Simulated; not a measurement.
## CdSe with an Se vacancy — gradients around a point defect

Defect: an Se vacancy, cell charge +2, 31 atoms; a supercell of CdSe (wurtzite type, P6_3mc) built from a COD entry, with the ions relaxed around the defect (PBE).

Space group P3m1 (No. 156); a = 8.6000, c = 14.0400 Å, γ = 120.00°.

| site | Wyckoff | site symmetry | x | y | z |
| --- | --- | --- | --- | --- | --- |
| Cd1 | 1a | 3m. | 0.0000 | 0.0000 | 0.9630 |
| Cd2 | 1a | 3m. | 0.0000 | 0.0000 | 0.5081 |
| Cd3 | 3d | .m. | 0.9895 | 0.4947 | 0.9969 |
| Cd4 | 3d | .m. | 0.0062 | 0.5031 | 0.5055 |
| Cd9 | 3d | .m. | 0.1940 | 0.8060 | 0.2592 |
| Cd10 | 3d | .m. | 0.1677 | 0.8323 | 0.7534 |
| Cd15 | 1c | 3m. | 0.6667 | 0.3333 | 0.2725 |
| Cd16 | 1c | 3m. | 0.6667 | 0.3333 | 0.7406 |
| Se17 | 1a | 3m. | 0.0000 | 0.0000 | 0.6942 |
| Se18 | 3d | .m. | 0.9843 | 0.4922 | 0.1861 |
| Se19 | 3d | .m. | 0.0042 | 0.5021 | 0.6912 |
| Se24 | 3d | .m. | 0.1647 | 0.8353 | 0.4391 |
| Se25 | 3d | .m. | 0.1702 | 0.8298 | 0.9436 |
| Se30 | 1c | 3m. | 0.6667 | 0.3333 | 0.4538 |
| Se31 | 1c | 3m. | 0.6667 | 0.3333 | 0.9304 |

One atom of each set is listed.

The vacancy sits at fractional position (0.0000, 0.0000, 0.1925).

Method: Kohn–Sham DFT, r2SCAN, plane waves and PAW, scalar-relativistic, 500 eV cutoff, Γ-centred 3×3×2 k-points, Fermi–Dirac smearing 0.01 eV, cell charge +2.

V_zz is the principal component of the electric field gradient with the largest magnitude, and η = (V_xx − V_yy)/V_zz.

The last gradient column comes from a run on the pure host: its own cell of 4 atoms at the same lattice, r2SCAN, 9×9×5 k-points, ions relaxed with PBE. Small differences can come from the two k-meshes.

(1) List the sites by distance from the defect with their parameters.

## Answers

(1) The run is not spin-polarised.

```
site  atoms alike  distance (Å)  V_zz (10²¹ V/m²)     η  V_zz (η) in the pure host
 Cd9            3          3.04              25.9  0.03                0.11 (0.00)
 Cd1            1          3.22              25.9  0.00                0.11 (0.00)
Se24            3          4.24              7.42  0.42                0.30 (0.00)
Se18            3          4.30             -7.15  0.39                0.30 (0.00)
Se25            3          4.32              4.62  0.36                0.30 (0.00)
 Cd2            1          4.43             -3.29  0.00                0.11 (0.00)
Cd15            1          5.09             -8.32  0.00                0.11 (0.00)
 Cd3            3          5.10              4.11  0.84                0.11 (0.00)
 Cd4            3          6.15             -1.78  0.13                0.11 (0.00)
Se30            1          6.17              3.50  0.00                0.30 (0.00)
Se31            1          6.18             -1.57  0.00                0.30 (0.00)
Cd10            3          6.65              2.33  0.41                0.11 (0.00)
Cd16            1          8.06              4.80  0.00                0.11 (0.00)
Se19            3          8.22              1.16  0.06                0.30 (0.00)
```

The nearest sites are listed, then the nearest (where missing) and the farthest of each element: 14 of 15 sites, with |V_zz| up to 4.20 on the others.

Against the pure host, among the host's own atoms, the gradient tensor moves most on Cd9 at 3.04 Å, by 26.0 along its most changed direction (V_zz from 0.11 to 25.9, now along another axis); on Se19, the farthest listed (8.22 Å), it moves by 0.87. On Cd9 and Se25 the largest value lies along another axis than in the host, so the two V_zz can't be compared directly. On Cd2, Cd15, Cd4 and Se31 the defect's part outweighs the host's, and V_zz turns sign along the same axis.

The defect repeats with the cell of 31 atoms, so it feels its images. Se18, Cd15, Cd3, Cd4, Se30, Se31 and Cd16 and others lie about as near to a second image as to the first, so V_zz and η there (zeros too) aren't those beside a lone defect. A uniform background compensates the cell's charge. Without spin–orbit coupling (the program notes it for Cd) the gradients can shift by some per cent, and by up to a factor of two as the program warns.

Of two timed runs behind this (inputs of 4 to 31 atoms), the shorter needed 88 s of wall time and the longer 3.8 min, on 1 to 4 threads of Arm Neoverse N1 or Arm Neoverse V1. Launch command of the longer: `dft run input.yaml --threads 4 --pin off --max-ram 8192MiB --backend cpu --events-out ev --progress --plain --runs-dir out`. The machines were shared, and the program was a development build.
